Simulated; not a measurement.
Input

```yaml
crystal:
  lattice:
    - [2.6229924713, 0.0, 0.0]
    - [-1.3114962356, 2.2715781141, 0.0]
    - [0.0, 0.0, 9.184334934]
  atoms:
    - { symbol: V, position: [1.0, 0.0, 0.0] }
    - { symbol: V, position: [1.0, 1.0, 0.5] }
    - { symbol: V, position: [0.3333333333, 0.6666666667, 0.25] }
    - { symbol: V, position: [0.6666666667, 0.3333333333, 0.75] }
hamiltonian:
  xc: r2scan
  pseudopotentials:
    kind: paw
    paw:
      V: "pseudopotentials/V.paw"
basis:
  ecutwfc: 500
  fft_grid_basis: typed
kpoints:
  mp_grid: { grid: [18, 18, 5], shift: [0, 0, 0] }
magnetization:
  spin_polarized: false
scf:
  occupations: { method: fermi_dirac, width: 0.1 }
output:
  write_density: true
  write_potential: true
  elf: true
  volumetric_format: npy
```

Terminal output

```
Engine: dft, x86_64-unknown-linux-gnu
Pseudopotentials: kind: paw
Pseudopotential: V, paw, valence charge 13, recommended cutoff 500 eV (meta_gga) 
Functional definition: r2SCAN
  parameter k0 = 0.174
  parameter k1 = 0.065
  parameter a1 = 4.9479
  exchange = r2scan_x(k0 = k0, k1 = k1, a1 = a1)
  correlation = r2scan_c
Crystal: 4 atoms, lattice volume = 54.723 Å³
Basis set: ecut = 500 eV, 1401 PW (Γ), exchange–correlation on 80×80×288 points (64 copies of the dense FFT grid, shifted against one another)
Bands: 32, of which v1, the nominal top of the filled ones, is band 26 counted from 1 (25 counted from 0)
Symmetry: 24 space group operations
Space group: P63/mmc (ITA 194), of the structure as read, at distance tolerance 3.8e-5 Å
k-points: 111 of 1620
Non-local potential: V, projectors of the file, l = 0: 3, l = 1: 2, l = 2: 3, l = 3: 1
PAW form: soft (Blöchl's): semilocal exchange-correlation on the pseudo side does not see the compensation charge
PAW frozen core: V, regenerated for the run's functional (the file was generated under x = pbe(κ = 0.804, μ = 0.2195149727645171), c = pbe(β = 0.06672455060314922))
PAW one-centre angular grid: V, 590 points (default); XC on 160 Gauss nodes
Initial density: superposition of atomic densities (neutral atoms: chi_scale 0, normalization atom), corrected by the library's trained network
Initial wavefunctions: pseudopotential atomic-orbital guess
Functional: x = r2scan, c = r2scan; τ floored in thin density (d = 2e-4 eV/Å³)
SCF iter   1: F=—  HF=-11667.285173 eV  |F-HF|=—  |Δ(HF+E_count)|=         —  Δρ=1.89e-2  dr2=1.88e-1  dr2_τ=7.98e-2  ethr=1.77e-3  ⟨swp⟩=3.4  Hψ=24678  notcnv=0
automatic band count: the SCF goes on with 38 bands, as 32 were too few: the levels above may hold too much charge
SCF iter   2: F=—  HF=-11667.395033 eV  |F-HF|=—  |Δ(HF+E_count)|=   1.10e-1  Δρ=1.65e-2  dr2=2.62e-1  dr2_τ=8.89e-3  ethr=3.62e-4  ⟨swp⟩=2.2  Hψ=8380  notcnv=0  defer=82
SCF iter   3: F=—  HF=-11667.472661 eV  |F-HF|=—  |Δ(HF+E_count)|=   7.76e-2  Δρ=3.86e-2  dr2=1.82e0  dr2_τ=3.27e-2  ethr=3.62e-4  ⟨swp⟩=2.4  Hψ=7328  notcnv=0  defer=75  recentre
SCF iter   4: F=—  HF=-11667.384831 eV  |F-HF|=—  |Δ(HF+E_count)|=   8.78e-2  Δρ=4.08e-3  dr2=5.69e-3  dr2_τ=5.63e-4  ethr=3.62e-4  ⟨swp⟩=2.1  Hψ=6744  notcnv=0  defer=68
SCF iter   5: F=—  HF=-11667.387456 eV  |F-HF|=—  |Δ(HF+E_count)|=   2.63e-3  Δρ=8.38e-4  dr2=1.79e-4  dr2_τ=1.66e-5  ethr=1.10e-5  ⟨swp⟩=2.3  Hψ=6949  notcnv=0  defer=64
SCF iter   6: F=—  HF=-11667.387551 eV  |F-HF|=—  |Δ(HF+E_count)|=   9.54e-5  Δρ=2.94e-4  dr2=7.24e-5  dr2_τ=2.88e-6  ethr=3.43e-7  ⟨swp⟩=2.5  Hψ=7397  notcnv=0  defer=64
SCF iter   7: F=—  HF=-11667.387547 eV  |F-HF|=—  |Δ(HF+E_count)|=   3.95e-6  Δρ=8.49e-5  dr2=4.55e-6  dr2_τ=1.20e-7  ethr=1.39e-7  ⟨swp⟩=1.5  Hψ=4723  notcnv=0  defer=65
SCF iter   8: F=—  HF=-11667.387547 eV  |F-HF|=—  |Δ(HF+E_count)|=   1.28e-7  Δρ=2.69e-5  dr2=6.78e-7  dr2_τ=1.16e-8  ethr=8.74e-9  ⟨swp⟩=2.2  Hψ=5285  notcnv=0  defer=65
SCF iter   9: F=-11667.387547 eV  HF=-11667.387547 eV  |F-HF|=3.71e-8  |Δ(HF+E_count)|=   2.11e-8  Δρ=6.12e-6  dr2=4.19e-8  dr2_τ=9.23e-10  ethr=1.92e-10  ⟨swp⟩=2.9  Hψ=9608  notcnv=0
the search or the solves at the SCF's close seem to have found levels that the self-consistency loop had missed (the run counts 1). By its estimate they hold under 1e-12 electrons; where the run keeps them, the occupations were computed again with them
SCF 1 converged in 9 iterations: F = -11667.387547 eV  dr2 = 4.19e-8
SCF converged after 9 iterations
Free energy (F): -11667.387547 eV
Harris-Foulkes:  -11667.387547 eV  (|F-HF|=3.71e-8)
Internal energy: -11667.192291 eV  (E = F + TS)
E sigma→0 (E₀):  -11667.289919 eV
Entropy (-TS):   -0.195256 eV (-48.814 meV/atom)
Fermi energy:    16.530184 eV
--- Per-component energies (eV) ---
  E_band       = -653.171293
  E_kinetic    = 1344.355223
  E_local      = -3617.555459  (includes V_loc(G=0)·N_el)
  E_nonlocal   = -182.853993
  E_hartree    = 1653.727970
  E_xc         = -506.231759
  E_vxc        = -736.986917  (∫ρ·V_xc dr)
  E_paw        = -4484.247521  (= ΣΔE_a)
  E_vpaw       = -816.953313  (= ΣTr[D̂ρ^β])
  E_aug_tail   = 0.000729  (compensation charges beyond the density's cutoff)
  E_vtau       = 49.368202  (kinetic-family band-sum trace: ∫τ·v_τ [+ j·A + Jᵃ·Aᵃ] dr)
  E_ewald      = -5873.324356
  E_core_change = -1.063124  (= ΣΔE_core)
  E_smearing   = -0.195256  (= −TS)
  E_closure    = 0.000000  (closes the sum)
  Σ components = -11667.387547   (vs F -11667.387547, Δ=0.00e0)
--- Band table (eV; the first three rows and the last of 111) ---
  k-point 0: bands = ["-50.1410", "-50.0871", "-50.0564", "-50.0017", "-23.1276", "-22.7573", "-22.7533", "-22.3698", "-22.3428", "-22.3428", "-22.3214", "-22.3214", "-22.2776", "-22.2776", "-22.2559", "-22.2559", "9.1564", "11.1068", "11.1202", "12.8626", "15.5288", "15.5362", "16.1343", "16.4149", "16.8145", "16.8145", "16.8589", "16.8589", "17.0871", "17.0871", "17.1489", "17.1489", "18.5852", "18.5852", "19.0191", "19.0191", "19.2605", "19.2605"]
  k-point 1: bands = ["-50.1378", "-50.0977", "-50.0457", "-50.0049", "-23.1097", "-22.8717", "-22.6376", "-22.3890", "-22.3413", "-22.3413", "-22.3243", "-22.3243", "-22.2747", "-22.2747", "-22.2575", "-22.2575", "9.2460", "10.4825", "11.7485", "12.8134", "15.4998", "15.6638", "16.0953", "16.2659", "16.8281", "16.8281", "16.8690", "16.8690", "17.0738", "17.0738", "17.1290", "17.1290", "18.6193", "18.6193", "18.9488", "18.9488", "19.3412", "19.3412"]
  k-point 2: bands = ["-50.1286", "-50.1144", "-50.0288", "-50.0144", "-23.0574", "-22.9756", "-22.5304", "-22.4445", "-22.3369", "-22.3369", "-22.3305", "-22.3305", "-22.2683", "-22.2683", "-22.2619", "-22.2619", "9.5099", "9.9318", "12.2847", "12.6389", "15.6306", "15.8314", "15.9301", "15.9879", "16.8601", "16.8601", "16.8805", "16.8805", "17.0590", "17.0590", "17.0850", "17.0850", "18.7090", "18.7090", "18.8275", "18.8275", "19.4854", "19.4854"]
  k-point 110: bands = ["-49.9125", "-49.9125", "-49.8819", "-49.8819", "-22.9850", "-22.9850", "-22.9353", "-22.9039", "-22.9035", "-22.9035", "-22.8198", "-22.8198", "-22.5549", "-22.5451", "-22.5451", "-22.5222", "14.4460", "14.4460", "14.7952", "14.8160", "14.8160", "14.8201", "14.8201", "14.8231", "15.9206", "15.9206", "15.9521", "16.0679", "17.5799", "17.5799", "18.2926", "18.2926", "19.2754", "19.4232", "19.5348", "19.5348", "24.2304", "24.2304"]
```

Launched by

```sh
dft run input.yaml --threads 1 --pin off --max-ram 3584MiB --backend cpu --events-out ev --progress --plain --runs-dir out
```

On 1 thread of Intel(R) Xeon(R) Platinum 8259CL CPU @ 2.50GHz (Skylake/Cascade Lake) (shared host) this took about 45 s of wall time and 41 s of CPU time.
